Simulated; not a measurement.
The elements of this relaxed trial crystal are hidden behind letters.

```
lattice vectors (Å)
   3.2786    0.0000    0.0000
  -1.6393    2.8394    0.0000
   0.0000    0.0000    6.9948
fractional positions
X 0.0000 0.5000 0.1667
X 0.5000 0.5000 0.8333
X 0.5000 0.0000 0.5000
Z 0.5000 0.5000 0.3333
Z 0.5000 0.0000 0.0000
Z 0.0000 0.5000 0.6667
```

Level of theory: DFT PBE, scalar-relativistic, plane waves, PAW. The final run on the 6-atom cell used 420 eV, a Γ-centred 12×12×6 mesh, 0.10 eV smearing and no spin polarisation.

- Space group: P6_222 (No. 180)
- Conventional cell: a = 3.279 Å, c = 6.995 Å
- Volume per atom: 10.85 Å³
- Density: 3.20 g/cm³
- Energy over the elements: +0.06 eV/atom
- Gap on the 12×12×6 mesh of the 6-atom cell: 0.04 eV by band count, less than the smearing, so the run treats it as a metal

Energies are uncorrected and count from the elements' standard states at the same level.

Q: X is a p-block element of period 2 and Z is a p-block element of period 3. Which elements are they?

A: X = B, Z = P, so the formula is BP. Density times volume gives a mean mass of 3.20 × 10.85/1.6605 = 20.9 u per atom, and this set has 20.9 u. Among the elements that the hints allow, noble gases aside, only these give it. Around B lie 4 P at 2.01 Å; around P lie 4 B at 2.01 Å.

A structure relaxed within its symmetry needn't be a true minimum. Another cell of BP relaxed alike, in P3_121, lies 0.30 eV/atom lower, so this cell isn't the stable form at this level.

Wall-clock times, where recorded: PBE single point (6 atoms), 2.5 s; PBE cell relaxation (3 runs, 6 to 12 atoms), 22 to 97 s each. They ran on one thread of Arm Neoverse N1 or Arm Neoverse V1. Launch command: `dft run input.yaml --threads 1 --pin off --max-ram 2560MiB --backend cpu --events-out ev --progress --plain --runs-dir out`. Each time covers all that its run computed. The hosts were shared, and the program was a development build.
